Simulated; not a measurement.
**Calculated with an electronic-structure code: KRb2ReClF5, relaxation**

The command:

```bash
dft run input.yaml --threads 2 --pin off --max-ram 4096MiB --backend cpu --events-out ev --progress --plain --runs-dir out
```

Input:

```yaml
crystal:
  lattice:
    - [-0.004048, 4.745855, 4.740849]
    - [4.737841, 0.00148, 4.735322]
    - [4.740743, 4.743229, -0.001422]
  atoms:
    - { symbol: F, position: [0.780262, 0.237856, 0.257122] }
    - { symbol: Cl, position: [0.245359, 0.771354, 0.227409] }
    - { symbol: F, position: [0.219972, 0.757648, 0.757133] }
    - { symbol: F, position: [0.764949, 0.261127, 0.765969] }
    - { symbol: F, position: [0.301636, 0.15863, 0.777124] }
    - { symbol: F, position: [0.777699, 0.717427, 0.246794] }
    - { symbol: K, position: [0.502943, 0.551292, 0.481781] }
    - { symbol: Rb, position: [0.257009, 0.241556, 0.280556] }
    - { symbol: Rb, position: [0.740996, 0.809331, 0.698858] }
    - { symbol: Re, position: [0.032263, 0.058903, 0.935503] }
kpoints:
  mp_grid: { grid: [4, 4, 4], shift: [0.0, 0.0, 0.0] }
magnetization:
  spin_polarized: true
scf:
  occupations: { method: cold, width: 0.0834 }
  lower_state_search: "off"
hamiltonian:
  pseudopotentials: { kind: paw }
  xc: pbe
basis:
  ecutwfc: 420
  fft_grid_basis: typed
relax:
  max_steps: 60
  cell: { p_target: 5.0 }
  f_tol: 0.03
output:
  forces: true
  stress: true
  eigenvalues: true
  bader: false
  populations: true
  elf: true
  write_potential: true
  volumetric_format: npy
  dos:
    e_range: [-12, 8]
    de: 0.05
    projected: { site_lists: { Cl: [Cl], F: [F], K: [K], Rb: [Rb], Re: [Re] } }
checkpoint:
  read: saved_state
```

Origin of the cell: a cell with a point defect, so it need not be a known compound.

The saved state is a converged single point of the same cell, with its larger moments on Re10 up.

Steps («new basis» is an SCF on plane waves selected anew at the same cell):

| step | ΔH (meV/atom) | max force component (eV/Å) | P (GPa) | volume (Å³) | SCF iterations | step was |
| --- | --- | --- | --- | --- | --- | --- |
| 1 | 0.0 | 4.785 | 1.08 | 213.17 | 10 | accepted |
| 2 | -262.4 | 3.466 | 2.88 | 200.53 | 29 | accepted |
| 3 | -375.3 | 0.798 | 5.08 | 193.04 | 14 | accepted |
| 4 | -408.8 | 0.520 | 5.01 | 190.25 | 16 | accepted |
| 5 | -424.5 | 0.289 | 5.23 | 186.90 | 15 | accepted |
| 6 | -433.8 | 0.268 | 4.79 | 185.20 | 15 | accepted |
| 7 | -437.6 | 0.156 | 5.10 | 184.20 | 11 | accepted |
| 8 | -438.8 | 0.188 | 4.95 | 183.09 | 10 | accepted |
| 9 | -438.8 | 0.060 | 5.00 | 184.37 | 10 | accepted |
| 10 | -439.1 | 0.080 | 5.05 | 183.85 | 12 | accepted |
| 11 | -439.2 | 0.011 | 5.01 | 183.82 | 9 | accepted |
| 12 | -437.9 | 0.011 | 4.82 | 183.82 | 15 | new basis |
| 13 | -438.0 | 0.032 | 5.04 | 182.95 | 11 | accepted |
| 14 | -438.2 | 0.009 | 5.01 | 183.05 | 11 | accepted |
| 15 | -438.1 | 0.009 | 5.00 | 183.05 | 13 | new basis |

Step 1, with forces in eV/Å:

```xyz
10
Lattice="-0.004 4.746 4.741 4.738 0.001 4.735 4.741 4.743 -0.001" Properties=species:S:1:pos:R:3:forces:R:3 pbc="T T T" step=1
F     2.343    4.923    4.825   -1.998   -0.554    0.316
Cl    4.732    2.244    4.815   -0.339   -2.795   -0.086
F     7.178    4.636    4.629    2.614   -0.402    0.758
F     4.865    7.264    4.862   -0.130    1.217    0.063
F     4.434    5.118    2.180   -0.074   -0.034    2.112
F     4.566    4.863    7.084    0.127   -0.129    3.071
K     4.894    4.673    4.994   -0.459    2.422   -1.619
Rb    2.473    2.551    2.362   -0.022   -0.397    0.110
Rb    7.145    6.833    7.344   -0.221    0.368    0.061
Re    4.714    4.591    0.431    0.503    0.304   -4.785
```

Step 2, with forces in eV/Å:

```xyz
10
Lattice="-0.018 4.735 4.621 4.596 0.008 4.595 4.603 4.716 0.001" Properties=species:S:1:pos:R:3:forces:R:3 pbc="T T T" step=2
F     2.116    4.854    4.716   -0.805   -0.443    0.206
Cl    4.560    2.185    4.650   -0.273    0.081   -0.078
F     7.104    4.583    4.556    0.858   -0.403    0.404
F     4.708    7.308    4.702   -0.065   -0.184   -0.008
F     4.330    5.025    2.101    0.117   -0.499    1.502
F     4.455    4.834    7.076    0.343   -0.495    2.403
K     4.715    4.784    4.839   -0.290    1.119   -0.918
Rb    2.393    2.492    2.306   -0.063   -0.181    0.015
Rb    6.905    6.851    7.147   -0.007    0.279   -0.060
Re    4.603    4.607    0.253    0.185    0.726   -3.466
```

Step 3, with forces in eV/Å:

```xyz
10
Lattice="-0.025 4.755 4.520 4.517 0.009 4.487 4.519 4.723 0.007" Properties=species:S:1:pos:R:3:forces:R:3 pbc="T T T" step=3
F     2.008    4.830    4.624    0.325   -0.078    0.083
Cl    4.452    2.231    4.527   -0.190    0.798    0.059
F     7.020    4.553    4.480   -0.197   -0.140   -0.001
F     4.609    7.341    4.586   -0.034    0.234    0.074
F     4.280    4.953    2.073    0.260   -0.556    0.742
F     4.419    4.790    7.084    0.238   -0.467   -0.063
K     4.599    4.889    4.723   -0.200    0.681   -0.583
Rb    2.342    2.482    2.253   -0.137   -0.003   -0.048
Rb    6.785    6.897    6.980    0.112    0.209   -0.103
Re    4.522    4.691    0.092   -0.177   -0.679   -0.160
```

Step 4, with forces in eV/Å:

```xyz
10
Lattice="-0.001 4.823 4.511 4.509 0.028 4.483 4.452 4.738 0.084" Properties=species:S:1:pos:R:3:forces:R:3 pbc="T T T" step=4
F     2.004    4.935    4.726    0.137   -0.067    0.087
Cl    4.362    2.282    4.502   -0.102    0.520    0.055
F     6.926    4.568    4.487   -0.019   -0.170   -0.079
F     4.590    7.452    4.661   -0.010    0.070    0.028
F     4.246    4.850    2.158    0.075   -0.209    0.248
F     4.568    4.746    7.050    0.143   -0.279   -0.067
K     4.507    5.036    4.643    0.018    0.175   -0.087
Rb    2.227    2.523    2.283   -0.100    0.061   -0.097
Rb    6.879    7.049    7.115   -0.131    0.164   -0.161
Re    4.438    4.703    0.150   -0.012   -0.267    0.073
```

Step 5, with forces in eV/Å:

```xyz
10
Lattice="-0.004 4.834 4.479 4.481 0.001 4.474 4.371 4.718 0.111" Properties=species:S:1:pos:R:3:forces:R:3 pbc="T T T" step=5
F     1.988    5.017    4.876   -0.026   -0.055    0.088
Cl    4.243    2.271    4.460   -0.074    0.289    0.011
F     6.851    4.445    4.366    0.087   -0.124   -0.066
F     4.582    7.460    4.703    0.027    0.051    0.060
F     4.084    4.820    2.193   -0.011   -0.085    0.113
F     4.700    4.656    7.033    0.136   -0.167   -0.043
K     4.461    5.052    4.631    0.039    0.076   -0.018
Rb    2.150    2.507    2.230   -0.072    0.067   -0.119
Rb    6.738    7.054    7.050   -0.137    0.108   -0.063
Re    4.367    4.685    0.191    0.029   -0.161    0.035
```

Step 6, with forces in eV/Å:

```xyz
10
Lattice="-0.025 4.855 4.472 4.455 -0.033 4.480 4.290 4.698 0.132" Properties=species:S:1:pos:R:3:forces:R:3 pbc="T T T" step=6
F     1.957    5.075    5.030   -0.257   -0.094   -0.017
Cl    4.113    2.254    4.436   -0.053   -0.089   -0.016
F     6.788    4.310    4.273    0.268    0.057    0.063
F     4.562    7.468    4.784    0.032    0.147    0.060
F     3.930    4.804    2.225   -0.036    0.047   -0.103
F     4.810    4.552    7.047   -0.046    0.076    0.212
K     4.418    5.057    4.646    0.053    0.034    0.005
Rb    2.075    2.533    2.149    0.046   -0.007   -0.028
Rb    6.559    7.079    7.027   -0.071   -0.030   -0.082
Re    4.301    4.663    0.227    0.064   -0.141   -0.094
```

Step 8, with forces in eV/Å:

```xyz
10
Lattice="-0.142 4.957 4.558 4.431 -0.075 4.491 4.117 4.575 0.239" Properties=species:S:1:pos:R:3:forces:R:3 pbc="T T T" step=8
F     1.817    5.036    5.284   -0.093    0.005   -0.071
Cl    3.992    2.195    4.395    0.014    0.055   -0.018
F     6.639    4.232    4.284    0.095    0.011    0.058
F     4.329    7.468    5.048   -0.015    0.023    0.019
F     3.704    4.871    2.319    0.009    0.002   -0.072
F     4.706    4.465    7.191   -0.001    0.046    0.083
K     4.284    5.032    4.760    0.009    0.024    0.002
Rb    1.986    2.499    2.114   -0.022   -0.002   -0.007
Rb    6.319    7.066    7.125    0.017    0.023    0.003
Re    4.146    4.545    0.349   -0.013   -0.188    0.002
```

Step 9, with forces in eV/Å:

```xyz
10
Lattice="-0.136 4.942 4.552 4.430 -0.074 4.489 4.148 4.597 0.208" Properties=species:S:1:pos:R:3:forces:R:3 pbc="T T T" step=9
F     1.827    5.016    5.218    0.036    0.038    0.019
Cl    4.025    2.199    4.397   -0.035    0.014   -0.016
F     6.660    4.245    4.302   -0.032    0.010   -0.005
F     4.342    7.466    5.009    0.000   -0.015    0.010
F     3.759    4.868    2.292   -0.019    0.025    0.035
F     4.683    4.477    7.178    0.026   -0.028   -0.020
K     4.303    5.031    4.743   -0.013    0.045   -0.012
Rb    1.993    2.512    2.117    0.008   -0.019    0.003
Rb    6.351    7.092    7.095    0.008   -0.011   -0.015
Re    4.172    4.560    0.317    0.021   -0.060    0.001
```

Step 10, with forces in eV/Å:

```xyz
10
Lattice="-0.146 4.941 4.540 4.416 -0.083 4.476 4.135 4.597 0.198" Properties=species:S:1:pos:R:3:forces:R:3 pbc="T T T" step=10
F     1.812    5.032    5.228    0.012   -0.028   -0.006
Cl    4.002    2.187    4.367    0.007   -0.002   -0.013
F     6.635    4.231    4.266   -0.003   -0.005    0.005
F     4.325    7.462    5.005    0.004   -0.001   -0.001
F     3.718    4.884    2.274   -0.002   -0.011    0.042
F     4.692    4.458    7.162   -0.016   -0.026   -0.017
K     4.280    5.033    4.724    0.004   -0.016   -0.001
Rb    1.979    2.496    2.102    0.007    0.018   -0.009
Rb    6.329    7.080    7.058   -0.006   -0.010    0.009
Re    4.160    4.554    0.309   -0.006    0.080   -0.010
```

Step 12, with forces in eV/Å:

```xyz
10
Lattice="-0.153 4.944 4.548 4.416 -0.085 4.479 4.128 4.587 0.203" Properties=species:S:1:pos:R:3:forces:R:3 pbc="T T T" step=12
F     1.807    5.024    5.231    0.000    0.003   -0.004
Cl    3.997    2.187    4.364   -0.003    0.001    0.002
F     6.626    4.225    4.279   -0.002   -0.006    0.002
F     4.311    7.460    5.023   -0.006    0.000    0.007
F     3.719    4.882    2.285    0.004    0.009   -0.002
F     4.669    4.443    7.174   -0.001   -0.003   -0.004
K     4.276    5.030    4.735    0.001   -0.002    0.000
Rb    1.976    2.499    2.096   -0.002    0.003    0.003
Rb    6.322    7.068    7.073    0.003    0.006    0.002
Re    4.152    4.549    0.316    0.006   -0.011   -0.006
```

Step 13, with forces in eV/Å:

```xyz
10
Lattice="-0.185 4.951 4.536 4.412 -0.125 4.477 4.076 4.554 0.211" Properties=species:S:1:pos:R:3:forces:R:3 pbc="T T T" step=13
F     1.776    5.045    5.197    0.022    0.006    0.012
Cl    3.963    2.138    4.334   -0.006   -0.003    0.005
F     6.570    4.143    4.297   -0.002   -0.019    0.004
F     4.258    7.437    5.041   -0.016   -0.006   -0.012
F     3.690    4.882    2.288   -0.007   -0.012   -0.003
F     4.614    4.384    7.158   -0.010   -0.006    0.008
K     4.236    4.993    4.731    0.010    0.026    0.018
Rb    1.921    2.498    2.106    0.032   -0.025   -0.024
Rb    6.279    7.003    7.082   -0.013    0.009   -0.019
Re    4.101    4.513    0.320   -0.011    0.029    0.012
```

Step 15, with forces in eV/Å:

```xyz
10
Lattice="-0.176 4.949 4.543 4.410 -0.107 4.474 4.093 4.564 0.209" Properties=species:S:1:pos:R:3:forces:R:3 pbc="T T T" step=15
F     1.786    5.036    5.213    0.002    0.000    0.002
Cl    3.973    2.162    4.345   -0.005   -0.003    0.000
F     6.586    4.171    4.289    0.005    0.003    0.001
F     4.266    7.445    5.038   -0.003   -0.001    0.002
F     3.698    4.883    2.289    0.002    0.000   -0.004
F     4.628    4.403    7.166    0.001    0.000    0.002
K     4.251    5.011    4.736    0.002    0.005    0.000
Rb    1.950    2.491    2.093   -0.006    0.002    0.003
Rb    6.283    7.035    7.071    0.005    0.002    0.000
Re    4.118    4.526    0.321   -0.004   -0.009   -0.006
```

| Quantity | Value |
| --- | --- |
| Enthalpy lowered by | 438.1 meV/atom |
| Volume change | -14.13 % |
| Final pressure | 5.00 GPa |
| Relaxation steps listed | 15 |
| Site moments at the end (small spheres, which read low) | Re10 +1.0 μB |
| Total moment | 2.00 μB |

Caveats: no spin-orbit coupling, though heavy elements are present; the magnetic state was chosen at the start cell and may not be the lowest after relaxing.

It ran for 21 min on 2 threads of Arm Neoverse V1, on a shared host, peak memory 0.91 GiB, from a saved density.
